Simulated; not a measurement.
# Charge transition levels of Ga started on a N site in wurtzite GaN

Supercell of 192 atoms (a = 12.731 Å, b = 16.538 Å, c = 10.371 Å, α = 90.00°, β = 90.00°, γ = 90.00°), the single k point (¼, ¼, ¼) without its symmetry partners, the program with PAW and plane waves, without spin–orbit coupling. Each charge state was relaxed with PBEsol; other functionals are single points on PBEsol atoms; where several starts ran, each row takes the lowest. The valence top and gap of the host come from its small cell on a dense mesh, with the band extrema sought between the mesh points, lined up by the mean potential. Energies hold the monopole and alignment terms (assumed dielectric constant 9.5) and put the Fermi level at the host's valence top.

PBEsol (host gap 1.87 eV):

```
charge  energy less that of q = 0 (eV)  moment (μB)  nearest atoms to the placed atom or the middle of the vacant sites (Å)
     0                           0.000  0 (no spin)                                      Ga 2.24, Ga 2.26, Ga 2.26, Ga 2.27
   −2*                           4.260  0 (no spin)                                      Ga 2.19, Ga 2.19, Ga 2.19, Ga 2.19
```

Question: Where do the PBEsol transition levels lie? A level (q/q′) is [E(q′) − E(q)]/(q − q′).

Answer: Among the charges computed, from the valence top: (0/−2) at 2.13 eV (with a starred state), above the gap, across charges that are missing here (it is a level only if those are never the lowest).

Question: With a host gap of 3.19 eV, estimate where HSE06 puts the levels of the charges 0, −2.

Answer: Among the charges computed, from the valence top: (0/−2) at 2.88 eV, across charges that are missing here (it is a level only if those are never the lowest).

HSE06 (host gap 3.19 eV):

| charge | energy less that of q = 0 (eV) | moment (μB) | nearest atoms to the placed atom or the middle of the vacant sites (Å) |
| --- | --- | --- | --- |
| 0 | 0.000 | 0 (no spin) | Ga 2.24, Ga 2.26, Ga 2.26, Ga 2.27 |
| −2 | 5.767 | 0 (no spin) | Ga 2.19, Ga 2.19, Ga 2.19, Ga 2.19 |

* the charge sits partly or wholly in a band of the host, so this cell can't place a level with this state, and a match or miss with it says little.

A level within a few tenths of an eV of an edge may be shallow, or near the edge only because that functional's gap is too small. A cell of this size at one k point can't place a shallow carrier.

Semilocal functionals tend to spread a hole or an electron that a hybrid traps, and a hybrid on PBEsol atoms lacks the distortion that traps it.

By PBEsol the host's top filled band at this k point lies 0.09 eV below the valence top and its lowest empty band 0.76 eV above the conduction edge. A charge in those bands shifts the levels by as much, and the point-charge term doesn't apply to it.

A level outside the gap means that one of its two charge states isn't stable for a Fermi level in the gap, in this cell.

With HSE06 the (0/−2) level lies high in the gap, at 2.88 eV, so the antisite can take up two electrons only in strongly n-type material, if at all. This fits simple electron counting: Ga brings two valence electrons fewer than the N it replaces, which leaves the p-derived t₂-like states of the Ga–Ga bonds short of two electrons. These states lie far above the N 2p valence band because Ga is much less electronegative than N. The neighbouring Ga atoms sit closer than in a normal Ga–Ga bond, since the cage is sized for the smaller N atom. The slightly shorter distances in the doubly negative state would suit the filling of bonding states, but they are only tentative evidence for it. PBEsol puts the level above its gap, probably because its conduction edge is too low to hold the added electrons on the defect. A partly filled t₂ shell could favour a high-spin neutral state, which would push the level still closer to the conduction band.

Wall times, where recorded: PBEsol single point (4 runs, 4 to 192 atoms), 2 to 14 s each on 2 to 8 threads, plus one NVIDIA GB300 GPU for 3 of the runs; PBEsol relaxation (2 runs, 192 atoms), 28 to 63 s each on one NVIDIA GB300 GPU, with 8 threads; HSE06 single point (6 runs, 4 to 192 atoms), 78 s to 5.6 min each on 2 to 8 threads, plus one NVIDIA GB300 GPU for 5 of the runs. They ran on 2 to 8 threads of Arm Neoverse V2 (where recorded), plus one NVIDIA GB300 GPU for 10 of the runs. This isn't a like-for-like benchmark. Some machines were shared with other jobs. The program was a development build.
